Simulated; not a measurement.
**Is this CsMg₃N₂ structure a true minimum?**

The cell was found from a structure generator's guess, not taken from experiment.

These are results of DFT PBE, scalar-relativistic, plane waves, PAW, not measurements. Plane waves to 420 eV, a k mesh through Γ of 6×6×12 on the computed 6-atom cell and Gaussian smearing (0.10 eV); no spin polarisation.

The cell below (6 atoms, space group P6/mmm (No. 191)) is relaxed within its symmetry.

```cif
data_structure
_symmetry_space_group_name_H-M 'P 1'
_symmetry_Int_Tables_number 1
_cell_length_a 5.9055
_cell_length_b 5.9055
_cell_length_c 3.0909
_cell_angle_alpha 90.000
_cell_angle_beta 90.000
_cell_angle_gamma 120.000
_cell_volume 93.35
loop_
_atom_site_label
_atom_site_type_symbol
_atom_site_fract_x
_atom_site_fract_y
_atom_site_fract_z
_atom_site_occupancy
Cs1 Cs 0.00000 0.00000 0.50000 1
Mg1 Mg 0.50000 0.50000 0.00000 1
Mg2 Mg 0.00000 0.50000 0.00000 1
Mg3 Mg 0.50000 0.00000 0.00000 1
N1 N 0.33333 0.66667 0.50000 1
N2 N 0.66667 0.33333 0.50000 1
```

For the test a repeat of it with 12 atoms (edges 3.09, 5.91, 10.23 Å) was strained at random (σ = 1.5 % a component), the atoms were moved at random (σ = 0.15 Å), and all was relaxed again on a coarse 8×4×2 mesh (in the run’s order of axes) with 0.20 eV smearing, with no symmetry imposed.

An odd number of electrons in the primitive cell allows no gap without spin; a larger cell or a magnetic state could open one.

Task: Is the structure stable against such a distortion?

Result: It returns, within 1 meV/atom of the unmoved cell on that mesh and with the same symmetry when read at 0.1 Å (C2/m at 0.01 Å, so small strains and shifts remain). No instability shows in this cell; modes of other wave vectors, which need another repeat, aren't tested.

Wall times, where recorded: PBE single point (12 atoms), 15 s; PBE cell relaxation (2 runs, 6 to 12 atoms), 40 s to 3.6 min each. They ran on one thread of Arm Neoverse V2. Launch command: `dft run input.yaml --threads 1 --pin off --max-ram 2560MiB --backend cpu --events-out ev --progress --plain --runs-dir out`. Each time covers all that its run computed. The hosts were shared with other jobs. The program was a development build.
